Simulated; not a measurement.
Runs of the program on NiF2. All rows change the cell; the cell of one of them follows. It takes space group C2/m (No. 12, monoclinic). Conventional cell: a = 5.087 Å, b = 3.119 Å, c = 3.587 Å, α = 90.00°, β = 90.04°, γ = 90.00°. Around Ni (site symmetry 2/m) lie 6 F at 1.90 to 2.10 Å. Around F (site symmetry m) lie 3 Ni at 1.90 to 2.10 Å. The cell comes from a database or a generator and needn't be the stable form of this composition.

```tsv
level	spin	U	k mesh	cutoff (eV)	hubbard projectors	double counting	gap on the mesh (eV)	pressure (GPa)	moment (μB)	largest force (eV/Å)
r2SCAN+U	collinear, antiferromagnetic start	Ni d U = 2 eV	7 × 7 × 5	500	ortho-atomic (the default)	fll (the default)	4.28	(b)	0.00	2.06
PBE+U	collinear, antiferromagnetic start	Ni d U = 7 eV	7 × 7 × 3	420	ortho-atomic (the default)	fll (the default)	4.90	21.3	0.00	1.83
r2SCAN+U	collinear, antiferromagnetic start	Ni d U = 7 eV	7 × 7 × 3	500	ortho-atomic (the default)	fll (the default)	(c)	14.8	0.00	2.02
PBE	collinear, antiferromagnetic start	-	7 × 7 × 5	420	-	-	(a)	17.4	0.00	1.85
PBE+U	collinear, ferrimagnetic start	Ni d U = 7 eV	7 × 7 × 3	420	ortho-atomic (the default)	fll (the default)	4.90	21.3	0.00	1.83
```

Alike in all rows: task single point; potentials or basis built-in PAW; cell another cell of the same crystal, with 6 atoms; smearing gaussian 0.05 eV.

**Question.** Fill in the values left out.

**Answer.** (a) 1.33; (b) 12.0; (c) 5.74.

Caveats: odd divisions of the mesh miss points on the zone boundary, where band edges often lie, so the gap on the mesh can be too wide; forces of over 1 eV/Å show positions far from the minimum, so gaps and moduli don't describe the material at rest; the magnetic or orbital state may not be the lowest (some runs); the PAW data sets come from PBE, with cores solved anew for the run's functional, which leaves a small shift of forces and pressure (some runs); so large a pressure means that the cell lies far from this level's equilibrium, or that cutoff or potentials fall short (some runs).

A k mesh can miss the band edges.

Wall-clock times with 6 atoms in the input: PBE single point, 15 s; PBE+U single point (2 runs), 51 to 65 s each; r2SCAN+U single point (2 runs), 81 s to 1.8 min each. They ran on 2 threads of Intel Xeon at 2.7 GHz. Launch command: `dft run input.yaml --threads 2 --pin off --max-ram 5632MiB --backend cpu --events-out ev --progress --plain --runs-dir out`. This isn't a like-for-like benchmark. The hosts were shared with other jobs. The program was a development build.
